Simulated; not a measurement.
input.yaml

```yaml
crystal:
  lattice:
    - [2.5965271704, 0.0, 0.0]
    - [0.0, 2.5965271704, 0.0]
    - [0.0, 0.0, 2.5965271704]
  atoms:
    - { symbol: Pd, position: [0.0, 0.0, 0.0] }
hamiltonian:
  xc: blyp
  pseudopotentials:
    kind: paw
    paw:
      Pd: "pseudopotentials/Pd.paw"
basis:
  ecutwfc: 420
  fft_grid_basis: typed
kpoints:
  mp_grid: { grid: [13, 13, 13], shift: [0, 0, 0] }
magnetization:
  spin_polarized: false
scf:
  occupations: { method: fermi_dirac, width: 0.1 }
  lower_state_search: "off"
output:
  stress: true
```

Terminal output

```
Engine: dft, x86_64-unknown-linux-gnu
Pseudopotentials: kind: paw
Pseudopotential: Pd, paw, valence charge 18, recommended cutoff 420 eV (normal) 
Functional definition: BLYP
  parameter beta = 0.0042
  parameter a = 0.04918
  parameter b = 0.132
  parameter c = 0.2533
  parameter d = 0.349
  exchange = b88_x(beta = beta)
  correlation = lyp_c(a = a, b = b, c = c, d = d)
Crystal: 1 atoms, lattice volume = 17.506 Å³
Basis set: ecut = 420 eV, 341 PW (Γ), exchange–correlation on 36×36×36 points (8 copies of the dense FFT grid, shifted against one another)
Bands: 13, of which v1, the nominal top of the filled ones, is band 9 counted from 1 (8 counted from 0)
Symmetry: 48 space group operations
Space group: Pm-3m (ITA 221), of the structure as read, at distance tolerance 2.6e-5 Å
k-points: 84 of 2197
Non-local potential: Pd, projectors of the file, l = 0: 2, l = 1: 2, l = 2: 2, l = 3: 1
PAW form: soft (Blöchl's): semilocal exchange-correlation on the pseudo side does not see the compensation charge
PAW frozen core: Pd, regenerated for the run's functional, and the local potential with it (the file was generated under x = pbe(κ = 0.804, μ = 0.2195149727645171), c = pbe(β = 0.06672455060314922))
PAW one-centre angular grid: Pd, 590 points (default); XC on 64 Gauss nodes
Initial density: superposition of atomic densities (neutral atoms: chi_scale 0, normalization atom), corrected by the library's trained network
Initial wavefunctions: pseudopotential atomic-orbital guess
Functional: x = b88, c = lyp
SCF iter   1: F=—  HF=-6987.259658 eV  |F-HF|=—  |Δ(HF+E_count)|=         —  Δρ=1.36e-2  dr2=2.83e-2  ethr=1.77e-3  ⟨swp⟩=5.0  Hψ=6284  notcnv=0
SCF iter   2: F=—  HF=-6987.253463 eV  |F-HF|=—  |Δ(HF+E_count)|=   6.19e-3  Δρ=5.55e-3  dr2=3.50e-3  ethr=1.57e-4  ⟨swp⟩=1.0  Hψ=1769  notcnv=0
SCF iter   3: F=—  HF=-6987.253100 eV  |F-HF|=—  |Δ(HF+E_count)|=   3.63e-4  Δρ=1.56e-3  dr2=3.05e-4  ethr=1.94e-5  ⟨swp⟩=1.0  Hψ=1101  notcnv=0
SCF iter   4: F=—  HF=-6987.253134 eV  |F-HF|=—  |Δ(HF+E_count)|=   3.37e-5  Δρ=2.32e-4  dr2=6.22e-6  ethr=1.70e-6  ⟨swp⟩=2.2  Hψ=1437  notcnv=0
SCF iter   5: F=—  HF=-6987.253184 eV  |F-HF|=—  |Δ(HF+E_count)|=   4.96e-5  Δρ=1.28e-5  dr2=9.81e-9  ethr=3.46e-8  ⟨swp⟩=2.5  Hψ=1746  notcnv=0
SCF iter   6: F=-6987.253184 eV  HF=-6987.253184 eV  |F-HF|=1.78e-10  |Δ(HF+E_count)|=   5.07e-9  Δρ=1.68e-6  dr2=5.44e-10  ethr=5.45e-11  ⟨swp⟩=1.9  Hψ=3476  notcnv=0
SCF 1 converged in 6 iterations: F = -6987.253184 eV  dr2 = 5.44e-10
SCF converged after 6 iterations
Free energy (F): -6987.253184 eV
Harris-Foulkes:  -6987.253184 eV  (|F-HF|=1.78e-10)
Internal energy: -6987.211939 eV  (E = F + TS)
E sigma→0 (E₀):  -6987.232562 eV
Entropy (-TS):   -0.041244 eV (-41.244 meV/atom)
Fermi energy:    16.379701 eV
--- Per-component energies (eV) ---
  E_band       = -194.512484
  E_kinetic    = 515.520105
  E_local      = -2080.805752  (includes V_loc(G=0)·N_el)
  E_nonlocal   = 216.263846
  E_hartree    = 845.243451
  E_xc         = -165.832391
  E_vxc        = -207.593892  (∫ρ·V_xc dr)
  E_paw        = -3768.635489  (= ΣΔE_a)
  E_vpaw       = -328.382608  (= ΣTr[D̂ρ^β])
  E_aug_tail   = 0.000168  (compensation charges beyond the density's cutoff)
  E_ewald      = -2549.052705
  E_core_change = 0.086828  (= ΣΔE_core)
  E_smearing   = -0.041244  (= −TS)
  E_closure    = 0.000000  (closes the sum)
  Σ components = -6987.253184   (vs F -6987.253184, Δ=0.00e0)
--- Stress (GPa, compression-positive) ---
       10.235052       0.000000       0.000000
        0.000000      10.235052       0.000000
        0.000000       0.000000      10.235052
  P = ⅓ Tr σ = 10.2351 GPa (102.351 kbar)
```

Run time: the BLYP equation of state behind this took 0.89 s on 2 threads of Intel Xeon Platinum 8259CL (Skylake/Cascade Lake). The host was shared, so the time is rough. The program was a development build.
